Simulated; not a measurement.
Theory: DFT PBE, scalar-relativistic, plane waves, PAW. Settings: cutoff 420 eV, Γ-centred meshes spaced at most about 0.3 Å⁻¹ (2π included), Gaussian smearing. No spin polarisation.

Energies over the elements count from the elements' standard structures at the same level, with no fitted energy shifts.

These are static total energies at zero pressure. These runs have no spin–orbit coupling, which can matter for Te. Kohn–Sham gaps at this level usually fall short of measured ones. The missing spin–orbit coupling can work the other way here. The reference forms of Se and Te are held partly by dispersion forces, which this level lacks.

The competitors are the elements and 8 reference phases of this chemical system (from databases or known types: Cd2TeSe, Cd4Te3Se, Cd4TeSe3, CdSe, CdSe2, CdTe, TeSe, TeSe2), relaxed at the same level; other known phases may be missing.

Problem. Propose a crystal containing Cd, Te and Se that lies within 0.1 eV/atom of the hull of database phases or under it.

Solution. Cd3TeSe2, space group P3m1 (No. 156), at -0.561 eV/atom against the elements, with a gap of 0.09 eV on its mesh. Around Cd on its first site lie 4 Se at 2.69–2.72 Å; Cd on its second site has 3 Se at 2.72 Å and 1 Te at 2.86 Å; Te is surrounded by 4 Cd at 2.81–2.86 Å; Se on its first site is surrounded by 4 Cd at 2.69–2.72 Å; 2 more sites not described.

```cif
data_structure
_symmetry_space_group_name_H-M 'P3m1'
_symmetry_Int_Tables_number 156
_cell_length_a 4.4816
_cell_length_b 4.4816
_cell_length_c 10.9801
_cell_angle_alpha 90.000
_cell_angle_beta 90.000
_cell_angle_gamma 120.000
_cell_volume 190.98
loop_
_atom_site_label
_atom_site_type_symbol
_atom_site_symmetry_multiplicity
_atom_site_Wyckoff_symbol
_atom_site_fract_x
_atom_site_fract_y
_atom_site_fract_z
_atom_site_occupancy
Cd1 Cd 1 a 0.00000 0.00000 0.00035 1
Cd2 Cd 1 b 0.33333 0.66667 0.67972 1
Cd3 Cd 1 c 0.66667 0.33333 0.31931 1
Te1 Te 1 b 0.33333 0.66667 0.41934 1
Se1 Se 1 a 0.00000 0.00000 0.75560 1
Se2 Se 1 c 0.66667 0.33333 0.07568 1
```

The lowest competing mixture:

```
phase      space group             source  share of atoms  ΔE_f (eV/atom)
 CdSe  F-43m (No. 216)  Materials Project          0.6667          -0.633
 CdTe  F-43m (No. 216)                COD          0.3333          -0.464
```

The candidate lies 16 meV/atom above it (15 meV/atom from unrounded values). The candidate matches no cell in the subsets of the Crystallography Open Database and the Materials Project at hand. That margin is within the range where metastable phases are often made. Whether it is a true minimum wasn't tested by phonons. Other answers may fit too; this one was computed.
